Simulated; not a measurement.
Theory: DFT PBE, scalar-relativistic, plane waves, PAW. Cutoff 420 eV, Γ-centred meshes of about 0.25 Å⁻¹ or finer for metals and 0.3 Å⁻¹ for insulators (2π included), Gaussian smearing. No spin polarisation.

These are static total energies at zero pressure.

Two relaxed structures of MgZr₄N₂:

A.

```yaml
crystal:
  lattice:
    - [-1.63589, 1.63589, 10.98135]
    - [1.63589, -1.63589, 10.98135]
    - [1.63589, 1.63589, -10.98135]
  atoms:
    - { symbol: Mg, position: [0.00000, 0.00000, 0.00000] }
    - { symbol: Zr, position: [0.79899, 0.79899, 0.00000] }
    - { symbol: Zr, position: [0.59632, 0.59632, 0.00000] }
    - { symbol: Zr, position: [0.20101, 0.20101, 0.00000] }
    - { symbol: Zr, position: [0.40368, 0.40368, 0.00000] }
    - { symbol: N, position: [0.69617, 0.69617, 0.00000] }
    - { symbol: N, position: [0.30383, 0.30383, 0.00000] }
```

B.

```yaml
crystal:
  lattice:
    - [1.63773, 0.94555, 13.07001]
    - [-1.63773, 0.94555, 13.07001]
    - [0.00000, -1.89109, 13.07001]
  atoms:
    - { symbol: Mg, position: [0.00000, 0.00000, 0.00000] }
    - { symbol: Zr, position: [0.20161, 0.20161, 0.20161] }
    - { symbol: Zr, position: [0.59837, 0.59837, 0.59837] }
    - { symbol: Zr, position: [0.79839, 0.79839, 0.79839] }
    - { symbol: Zr, position: [0.40163, 0.40163, 0.40163] }
    - { symbol: N, position: [0.90101, 0.90101, 0.90101] }
    - { symbol: N, position: [0.09899, 0.09899, 0.09899] }
```

Question: Which is lower in energy, and by how much?

Answer: They are level within the accuracy (3 meV/atom apart, with A the lower in these runs). A has space group I4/mmm (No. 139), 16.8 Å³/atom and no gap on its mesh; B has space group R-3m (No. 166), 17.3 Å³/atom and no gap. In A, Mg has 8 Zr at 3.13 Å and 4 Mg at 3.27 Å; Zr on its first site has 5 N at 2.26–2.32 Å and 12 Zr at 3.16–3.27 Å; N is surrounded by 6 Zr at 2.19–2.32 Å; 1 more site not described. In B, around Mg lie 6 Mg at 3.28 Å, 6 Zr at 3.28 Å and 2 N at 3.88 Å; around Zr on its first site lie 3 N at 2.29 Å and 12 Zr at 3.12–3.33 Å; N has 6 Zr at 2.24–2.29 Å, 6 N at 3.28 Å and 1 Mg at 3.88 Å; 1 more site not described. Both come from trial cells of a structure search, whose lowest cell (P6_3/mmc, 17.4 Å³/atom) lies 17 meV/atom below the lower of the two.

The k mesh leaves some 4 meV/atom of noise in the energy of each metallic cell. Trial moments fell under 0.15 μB along the way in I4/mmm and R-3m; another start might hold them. Cells relaxed within their symmetry can be saddle points. Some candidate types were left out of the draw beforehand, so a known form may be missing.

Wall time of the runs, where recorded: PBE single point (2 runs, 7 atoms), 43 to 77 s each; PBE cell relaxation (3 runs, 7 to 14 atoms), 6 to 9.1 min each. They ran on one thread of Arm Neoverse V2. Launch command: `dft run input.yaml --threads 1 --pin off --max-ram 2560MiB --backend cpu --events-out ev --progress --plain --runs-dir out`. This isn't a like-for-like benchmark. The hosts were shared, and the program was a development build.
